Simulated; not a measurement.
This Be3ZnTe4 structure is the end of a relaxation. The cell was found from a structure generator's guess, not taken from experiment.

Method: DFT PBE, scalar-relativistic, plane waves, PAW. Cutoff 420 eV, Γ-centred mesh, Gaussian smearing, no spin polarisation.

```cif
data_structure
_symmetry_space_group_name_H-M 'P 1'
_symmetry_Int_Tables_number 1
_cell_length_a 3.8802
_cell_length_b 3.8802
_cell_length_c 10.9469
_cell_angle_alpha 90.000
_cell_angle_beta 90.000
_cell_angle_gamma 90.000
_cell_volume 164.82
loop_
_atom_site_label
_atom_site_type_symbol
_atom_site_fract_x
_atom_site_fract_y
_atom_site_fract_z
_atom_site_occupancy
Be1 Be 0.00000 0.00000 0.75568 1
Be2 Be 0.00000 0.00000 0.24432 1
Be3 Be 0.50000 0.50000 0.00000 1
Zn1 Zn 0.50000 0.50000 0.50000 1
Te1 Te 0.00000 0.00000 0.50000 1
Te2 Te 0.50000 0.50000 0.23305 1
Te3 Te 0.00000 0.00000 0.00000 1
Te4 Te 0.50000 0.50000 0.76695 1
```

Formation energies are uncorrected and refer to the elements' standard structures at the same level.

Q: Find its symmetry and describe it.

A: P4/mmm (No. 123), with Be and Zn ordered on rock salt sites. Conventional cell: a = 3.880 Å, c = 10.947 Å. Around Be on a site of symmetry 4mm lie 6 Te at 2.67–2.80 Å; around Be on a site of symmetry 4/mmm lie 2 Te at 2.55 Å and 4 Te at 2.74 Å; around Zn lie 4 Te at 2.74 Å and 2 Te at 2.92 Å; Te on a site of symmetry 4/mmm has 4 Zn at 2.74 Å and 2 Be at 2.80 Å; 2 more sites not described.

Q: How far does it lie from the elements in energy?

A: +0.09 eV/atom. It can't be a ground state, since the elements alone are lower.

Q: Is it a metal?

A: Yes, bands cross the Fermi level on the 10×10×4 mesh.

The last run used a 10×10×4 mesh (in the run's order of axes) for its 8-atom cell and Gaussian smearing of 0.10 eV. These runs have no spin–orbit coupling, which can matter for Te. The reference form of Te is held partly by dispersion forces, which this level lacks. A structure relaxed within its symmetry needn't be a true minimum. Another cell of Be3ZnTe4 relaxed alike, in P-4m2, lies 0.46 eV/atom lower, so this cell isn't the stable form at this level.

Wall times with 8 atoms in the input, where recorded: PBE single point, 4.1 s; PBE cell relaxation (3 runs), 20 s to 1.7 min each. They ran on one thread of Intel Xeon 6975P-C (Granite Rapids). Launch command: `dft run input.yaml --threads 1 --pin off --max-ram 2560MiB --backend cpu --events-out ev --progress --plain --runs-dir out`. This isn't a like-for-like benchmark. The hosts were shared, so the times are rough. The program was a development build.
